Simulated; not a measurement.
O (atom) over the lowest of the grid places tried on the rigid (100) face of LuHg, space group Pm-3m (No. 221) (last atom):

```xyz
5
Lattice="3.5897 0.0000 0.0000 0.0000 3.5897 0.0000 0.0000 0.0000 24.3845" Properties=species:S:1:pos:R:3 pbc="T T T"
Hg    1.7948    1.7948    8.5000
Lu    0.0000    0.0000   10.2948
Hg    1.7948    1.7948   12.2248
Lu    0.0000    0.0000   13.8194
O     0.8974    1.7948   14.5088
```

Level of theory: DFT PBEsol, scalar-relativistic, plane waves, PAW. Cutoff 420 eV; k points 8×8×1 on the computed 5-atom cell (Γ-centred); Gaussian smearing, width 0.10 eV; no spin polarisation. A dipole correction removes the field between periodic images along c.

| height over the highest slab atom (Å) | E − E_min (eV) | F_z (eV/Å) |
| --- | --- | --- |
| 0.14 | ? | ? |
| 0.39 | 0.411 | 2.78 |
| 0.69 | 0.000 | 0.00 |
| 0.99 | 0.377 | -2.42 |
| 1.39 | 1.799 | -4.41 |
| 1.89 | 4.140 | -4.46 |
| 2.69 | 6.771 | -2.33 |
| 3.69 | 8.342 | -0.95 |

**Question.** Fill in the missing row.

**Answer.** At 0.14 Å: 1.464 eV and 5.94 eV/Å.

The slab stays rigid and the adatom is held in the plane, where a sideways force can remain, so the lowest energy shown is no adsorption minimum.

Without spin polarisation the far tail lies too high for an open-shell atom.

Spin-orbit coupling is left out, which matters for the bands of heavy elements. The CsCl structure is a prototype's; whether LuHg takes it wasn't checked.

Wall-clock times, where recorded: PBEsol cell relaxation (2 atoms), 4.5 s; PBEsol single point (7 runs, 5 atoms), 5.7 to 16 s each; PBEsol relaxation (5 atoms), 60 s. They ran on 4 threads of Intel Xeon 6975P-C (Granite Rapids). Each time covers all that its run computed. The hosts were shared, so the times are rough. The program was a development build.
